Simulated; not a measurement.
System: Hg$_{2}$HO (wurtzite prototype, strained and with displaced atoms), 4 atoms in the cell.

```
O H Hg
1.0
     3.71028    0.03388   -0.11181
    -1.82580    3.22251    0.12326
    -0.18259    0.12700    5.93966
O H Hg
1 1 2
Direct
  0.93671 0.46238 0.28357
  0.26157 0.09620 0.89353
  0.94470 0.43763 0.65172
  0.29792 0.10588 0.14592
```

Code and potentials: all-electron LAPW. Settings of the plain PBE run: k-mesh 2×2×1 shifted by (0.5, 0.5, 0) steps; Fermi–Dirac smearing of 0.15 eV; no spin polarisation; no spin–orbit coupling.

Plain PBE gives:

```yaml
Pressure: 6.38 GPa
```

| atom | Fx (eV/Å) | Fy (eV/Å) | Fz (eV/Å) |
| --- | --- | --- | --- |
| O1 | 0.512 | -0.463 | 0.060 |
| H2 | -0.072 | -0.255 | -3.066 |
| Hg3 | -0.426 | 0.279 | 1.273 |
| Hg4 | -0.015 | 0.439 | 1.732 |

**Question.** What changes under PBE with spin–orbit coupling?

**Answer.** The pressure goes down by 0.64 GPa to 5.74 GPa; the forces move by 82 meV/Å (rms):

| atom | Fx (eV/Å) | Fy (eV/Å) | Fz (eV/Å) |
| --- | --- | --- | --- |
| O1 | 0.494 | -0.453 | 0.091 |
| H2 | -0.083 | -0.241 | -2.951 |
| Hg3 | -0.405 | 0.267 | 1.179 |
| Hg4 | -0.006 | 0.427 | 1.681 |

The k-mesh is coarse, so these values belong to this mesh and can lie far from the converged ones. The elements were drawn onto a prototype; most such cells aren't known phases.
